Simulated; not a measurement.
Na2Se built on the antifluorite prototype, relaxed with r2SCAN in a plane-wave code: the symmetry is Fm-3m (No. 225, cubic); conventional cell a = 6.782 Å, 26.00 Å³ an atom. Se is surrounded by 8 Na at 2.94 Å; Na is surrounded by 4 Se at 2.94 Å. It was then strained (isotropic on every length). Unstrained, HSE06 gives 3.004 eV (Γ, 4×4×4 mesh), and the band edges keep their places in every row. Stress is positive in compression. No spin polarisation and no zero-point or thermal motion.

```tsv
strain (%)	ln(V/V₀)	ΔE_g, HSE06 (eV)	Δpressure, r2SCAN (GPa)
-2.91	-0.0886	+0.292	+2.82
-2.64	-0.0803	+0.263	+2.51
+0.5	+0.0150	-0.047	-0.38
+1.5	+0.0447	-0.137	-1.07
```

**Question.** Fit ΔE_g = a x + b x² to these rows by least squares, with x = ln(V/V₀).

**Answer.** The normal equations take Σx² = 1.652e-02, Σx³ = -1.121e-03, Σx⁴ = 1.072e-04, ΣxΔE = -5.382e-02 and Σx²ΔE = 3.704e-03, and give a = -3.14 eV, b = +1.7 eV; the largest residual is 0.000 eV. a is the volume deformation potential of this gap.

**Question.** Fit the change of pressure in the same way.

**Answer.** Δpressure = -26.5 x + (59) x² GPa. So B₀ = 26.5 GPa and B′ ≈ 2 × 59/26.5 = 4.5; two terms over so wide a range bias B₀ by a few per cent and B′ by more; the gap's pressure coefficient at zero is −a/B₀ = +118 meV/GPa, with HSE06's a and r2SCAN's B₀.

**Question.** Predict the withheld row at -0.71 % (x = -0.0214).

**Answer.** ΔE_g ≈ -3.14 × (-0.0214) + (1.7) × (-0.0214)² = +0.068 eV, and Δpressure ≈ +0.59 GPa. The runs give +0.068 eV and +0.59 GPa, off by 0.000 eV and 0.00 GPa.

The runs are scalar-relativistic, without spin-orbit coupling.

The meshes of the hybrids are coarse, so their gaps aren't converged to the digits shown.

Wall-clock times with 3 atoms in the input: r2SCAN single point (6 runs), 1.7 to 12 s each; HSE06 single point (6 runs), 16 s to 2.8 min each. They ran on 2 to 4 threads (processor not recorded). This isn't a like-for-like benchmark. The program was a development build.
